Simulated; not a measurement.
# AlCu (I-4m2): further runs

The runs below take AlCu through single point, with PBE.

Program: an electronic-structure code. These are calculated values, not measurements. Logs are shortened: lines on timing, memory, paths and dates and some standing lists are left out, and cuts for length are marked.

**1. The cell of the first run**

Symmetry: I-4m2, No. 119, tetragonal system. The conventional cell has a = 3.128 Å, b = 3.128 Å, c = 4.514 Å, α = 90.00°, β = 90.00°, γ = 90.00°. Al (site symmetry -4m2) has 4 Cu at 1.93 Å as nearest neighbours. Cu (site symmetry -4m2) is surrounded by 4 Al at 1.93 Å.

The cell was built by a generator and needn't be a form met in nature.

**2. Single point, PBE (strained by -2 %)**

input.yaml

```yaml
crystal:
  lattice:
    - [0.0, 2.2116319344, 2.25676728]
    - [2.2116319344, 0.0, 2.25676728]
    - [2.2116319344, 2.2116319344, 0.0]
  atoms:
    - { symbol: Al, position: [0.75, 0.75, 0.75] }
    - { symbol: Cu, position: [0.0, 0.0, 0.0] }
hamiltonian:
  xc: pbe
  pseudopotentials: { kind: paw }
kpoints:
  mp_grid: { grid: [10, 10, 10] }
scf:
  occupations: { method: fermi_dirac, width: 0.05 }
output:
  forces: true
  stress: true
  eigenvalues: true
```

Potentials or basis: built-in PAW.

Launch:

```console
$ dft run input.yaml --threads 2 --pin off --max-ram 5632MiB --backend cpu --events-out ev --progress --plain --runs-dir out
```

The log of the run:

```text
Warning: RAYON_NUM_THREADS=2 ignored (pool sized by the plan → 2); use --threads N
Engine: dft, aarch64-unknown-linux-gnu
Pseudopotentials: kind: paw
Pseudopotential: Al, paw, valence charge 3, recommended cutoff 420 eV (normal), Al.paw
Pseudopotential: Cu, paw, valence charge 19, recommended cutoff 420 eV (normal), Cu.paw
Functional definition: PBE
  parameter kappa = 0.804
  parameter beta = 0.06672455060314922
  exchange = pbe_x(kappa = kappa, mu = beta*pi^2/3)
  correlation = pbe_c(beta = beta)
Crystal: 2 atoms, lattice volume = 22.077 Å³
Basis set: ecut = 420 eV, 427 PW (Γ), exchange–correlation on 48×48×48 points (8 copies of the dense FFT grid, shifted against one another)
Bands: 15, of which v1, the nominal top of the filled ones, is band 11 counted from 1 (10 counted from 0)
Symmetry: 8 space group operations
Space group: I-4m2 (ITA 119), of the structure as read, at distance tolerance 2.8e-5 Å
k-points: 102 of 1000 (time reversal used)
Non-local potential: Al, projectors of the file, l = 0: 2, l = 1: 2, l = 2: 1
Non-local potential: Cu, projectors of the file, l = 0: 3, l = 1: 2, l = 2: 3, l = 3: 1
PAW form: soft (Blöchl's): semilocal exchange-correlation on the pseudo side does not see the compensation charge
PAW one-centre angular grid: Al, 110 points (default); XC on 64 Gauss nodes
PAW one-centre angular grid: Cu, 590 points (default); XC on 64 Gauss nodes
Initial density: superposition of atomic densities (neutral atoms: chi_scale 0, normalization atom), corrected by the library's trained network
Initial wavefunctions: pseudopotential atomic-orbital guess
Functional: x = pbe(κ = 0.804, μ = 0.2195149727645171), c = pbe(β = 0.06672455060314922)
SCF iter   1: F=—  HF=-7156.644473 eV  |F-HF|=—  |Δ(HF+E_count)|=         —  Δρ=9.48e-3  dr2=9.16e-3  ethr=1.77e-3  ⟨swp⟩=5.3  Hψ=7894  notcnv=0
preconditioner: auto → none  [metal: Δε(μ)=0.063 eV  Ē_g=12.123 eV  σ=0.050 eV  W_gap=0.30  n_scr=8 (ndim 8)  ℏωp=29.6 eV  f_vac=0.000  D(μ)=0.67/eV (n_scr^D=0)  sad-step TF]
SCF iter   2: F=—  HF=-7156.645887 eV  |F-HF|=—  |Δ(HF+E_count)|=   1.41e-3  Δρ=2.84e-3  dr2=1.55e-3  ethr=4.16e-5  ⟨swp⟩=2.0  Hψ=3391  notcnv=0  defer=20
SCF iter   3: F=—  HF=-7156.646035 eV  |F-HF|=—  |Δ(HF+E_count)|=   1.48e-4  Δρ=5.32e-3  dr2=3.35e-3  ethr=7.05e-6  ⟨swp⟩=2.0  Hψ=3012  notcnv=0  defer=20
SCF iter   4: F=—  HF=-7156.645634 eV  |F-HF|=—  |Δ(HF+E_count)|=   4.01e-4  Δρ=4.36e-4  dr2=9.93e-6  ethr=7.05e-6  ⟨swp⟩=2.0  Hψ=2472  notcnv=0  defer=20
SCF iter   5: F=—  HF=-7156.645681 eV  |F-HF|=—  |Δ(HF+E_count)|=   4.74e-5  Δρ=2.58e-4  dr2=7.78e-6  ethr=4.51e-8  ⟨swp⟩=2.0  Hψ=2632  notcnv=0  defer=20
SCF iter   6: F=—  HF=-7156.645686 eV  |F-HF|=—  |Δ(HF+E_count)|=   4.60e-6  Δρ=3.02e-5  dr2=1.18e-7  ethr=3.54e-8  ⟨swp⟩=2.0  Hψ=2214  notcnv=0  defer=20
SCF iter   7: F=-7156.645686 eV  HF=-7156.645686 eV  |F-HF|=2.31e-9  |Δ(HF+E_count)|=   3.76e-9  Δρ=9.07e-6  dr2=7.62e-9  ethr=4.55e-10  ⟨swp⟩=5.3  Hψ=6175  notcnv=0
SCF 1 converged in 7 iterations: F = -7156.645686 eV  dr2 = 7.62e-9
SCF converged after 7 iterations
Free energy (F): -7156.645686 eV
Harris-Foulkes:  -7156.645686 eV  (|F-HF|=2.31e-9)
Internal energy: -7156.639922 eV  (E = F + TS)
E sigma→0 (E₀):  -7156.642804 eV
Entropy (-TS):   -0.005764 eV (-2.882 meV/atom)
Fermi energy:    15.992377 eV
--- Per-component energies (eV) ---
  E_band       = -399.133087
  E_kinetic    = 339.497919
  E_local      = -4953.886791  (includes V_loc(G=0)·N_el)
  E_nonlocal   = 406.774345
  E_hartree    = 2209.697139
  E_xc         = -135.403961
  E_vxc        = -152.425757  (∫ρ·V_xc dr)
  E_paw        = -2132.736718  (= ΣΔE_a)
  E_vpaw       = -458.483214  (= ΣTr[D̂ρ^β])
  E_aug_tail   = 0.000252  (compensation charges beyond the density's cutoff)
  E_ewald      = -2890.582106
  E_smearing   = -0.005764  (= −TS)
  E_closure    = -0.000000  (closes the sum)
  Σ components = -7156.645686   (vs F -7156.645686, Δ=0.00e0)
--- Forces (eV/Å), atoms counted from 1 ---
  atom   1  Al     0.00000000     0.00000000     0.00000000
  atom   2  Cu     0.00000000     0.00000000    -0.00000000
  max |Σ_I F_I| component: 1.54e-16 eV/Å
--- Stress (GPa, compression-positive) ---
      129.846795      -0.000000       0.000000
       -0.000000     129.846795      -0.000000
       -0.000000      -0.000000     137.289023
  P = ⅓ Tr σ = 132.3275 GPa (1323.275 kbar)
--- Band table (eV; the first three rows and the last of 102) ---
  k-point 0: bands = ["-99.5146", "-56.9299", "-56.9173", "-56.9173", "3.5938", "9.4457", "9.4618", "9.4618", "10.0552", "10.1352", "23.4396", "23.5597", "23.5597", "26.4369", "26.4532"]
  k-point 1: bands = ["-99.5148", "-56.9301", "-56.9176", "-56.9173", "3.8242", "9.4310", "9.4850", "9.4954", "10.0474", "10.1227", "21.5224", "23.1474", "23.2589", "26.8978", "26.9499"]
  k-point 2: bands = ["-99.5151", "-56.9306", "-56.9184", "-56.9172", "4.5031", "9.3708", "9.5456", "9.5645", "10.0588", "10.1137", "18.4149", "22.5325", "22.7205", "26.9390", "27.1509"]
  k-point 101: bands = ["-99.5163", "-56.9358", "-56.9174", "-56.9174", "8.1899", "8.8214", "10.2516", "10.2516", "10.5048", "11.0562", "12.8062", "17.3188", "17.3188", "20.9760", "23.3684"]
```

It took 1.5 s on 2 threads of Arm Neoverse V2, shared host; peak memory 0.32 GiB.

What came out:

```
Free energy            : -7156.6457 eV
Pressure               : 132.3 GPa
Band gap on the k mesh : none (metal or under the smearing width)
```

Caveat: the cell as given lies far from equilibrium.

**3. Single point, PBE (strained by -1 %)**

input.yaml: that of step 2 with these lines changed.

```diff
@@ -2,5 +2,5 @@
   lattice:
-    - [0.0, 2.2116319344, 2.25676728]
-    - [2.2116319344, 0.0, 2.25676728]
-    - [2.2116319344, 2.2116319344, 0.0]
+    - [0.0, 2.2341996072, 2.25676728]
+    - [2.2341996072, 0.0, 2.25676728]
+    - [2.2341996072, 2.2341996072, 0.0]
   atoms:
@@ -19 +19,5 @@
   eigenvalues: true
+  write_density: true
+  write_potential: true
+  elf: true
+  volumetric_format: npy
```

Potentials or basis: built-in PAW.

Launch:

```console
$ dft run input.yaml --threads 2 --pin off --max-ram 5632MiB --backend cpu --events-out ev --progress --plain --runs-dir out
```

Run time: 2 s. Hardware: 2 threads of Arm Neoverse V2, shared host; peak memory 0.33 GiB.

Results (log left out):

```
Free energy            : -7157.0013 eV
Pressure               : 123.2 GPa
Band gap on the k mesh : none (metal or under the smearing width)
```

Stress tensor (GPa, compression positive):
```
121.94   0.00   0.00
  0.00 121.94   0.00
  0.00   0.00 125.77
```

Levels at points of the mesh, in eV from the Fermi level:
| k point | band 7 | band 8 | band 9 | band 10 | band 11 | band 12 | band 13 | band 14 | band 15 |
| --- | --- | --- | --- | --- | --- | --- | --- | --- | --- |
| (0.00, 0.00, 0.00) | -6.41 | -6.41 | -5.80 | -5.76 | 7.43 | 7.49 | 7.49 | 10.28 | 10.28 |
| (0.00, 0.00, -0.50) | -6.34 | -6.31 | -5.57 | -5.56 | -4.37 | 5.45 | 5.65 | 9.05 | 9.21 |
| (0.00, -0.50, -0.50) | -5.63 | -5.60 | -5.40 | -4.61 | -2.95 | 1.06 | 1.09 | 4.77 | 7.02 |
| (-0.50, -0.50, 0.00) | -5.63 | -5.63 | -5.39 | -4.75 | -3.08 | 1.22 | 1.22 | 4.88 | 7.17 |

Caveat: the cell as given lies far from equilibrium.

**4. Single point, PBE (strained by +1 %)**

input.yaml

```yaml
crystal:
  lattice:
    - [0.0, 2.2793349528, 2.25676728]
    - [2.2793349528, 0.0, 2.25676728]
    - [2.2793349528, 2.2793349528, 0.0]
  atoms:
    - { symbol: Al, position: [0.75, 0.75, 0.75] }
    - { symbol: Cu, position: [0.0, 0.0, 0.0] }
hamiltonian:
  xc: pbe
  pseudopotentials: { kind: paw }
kpoints:
  mp_grid: { grid: [10, 10, 10] }
scf:
  occupations: { method: fermi_dirac, width: 0.05 }
output:
  forces: true
  stress: true
  eigenvalues: true
```

Launch:

```console
$ dft run input.yaml --threads 2 --pin off --max-ram 5632MiB --backend cpu --events-out ev --progress --plain --runs-dir out
```

Wall time 1.6 s (2 threads of Arm Neoverse V2, shared host); peak memory 0.32 GiB.

The run converged. Its results:

- Free energy: -7157.6595 eV
- Pressure: 106.6 GPa
- Band gap on the k mesh: none (metal or under the smearing width)

Stress tensor (GPa, compression positive):
```
107.70   0.00   0.00
  0.00 107.70   0.00
  0.00   0.00 104.28
```

Levels at points of the mesh, in eV from the Fermi level:
| k point | band 8 | band 9 | band 10 | band 11 | band 12 | band 13 | band 14 | band 15 |
| --- | --- | --- | --- | --- | --- | --- | --- | --- |
| (0.00, 0.00, 0.00) | -6.16 | -5.57 | -5.53 | 7.34 | 7.34 | 7.39 | 9.94 | 9.94 |
| (0.00, 0.00, -0.50) | -6.07 | -5.36 | -5.35 | -4.26 | 5.30 | 5.49 | 8.89 | 9.04 |
| (0.00, -0.50, -0.50) | -5.41 | -5.19 | -4.53 | -3.00 | 1.15 | 1.18 | 4.79 | 6.91 |
| (-0.50, -0.50, 0.00) | -5.41 | -5.20 | -4.40 | -2.87 | 1.02 | 1.02 | 4.68 | 6.77 |

Caveat: the cell as given lies far from equilibrium.

**5. Overview**

```tsv
cell	gap on the mesh (eV)	pressure (GPa)
strained by -2 %	none	132.3
strained by -1 %	none	123.2
strained by +1 %	none	106.6
```

Alike in all rows: task single point; level PBE; potentials or basis built-in PAW; no spin polarisation; k mesh 10 × 10 × 10; cutoff (eV) 420; smearing fermi-dirac 0.05 eV.

Caveats: the cell as given lies far from equilibrium.

Absolute energies hang on the potentials; compare differences alone.
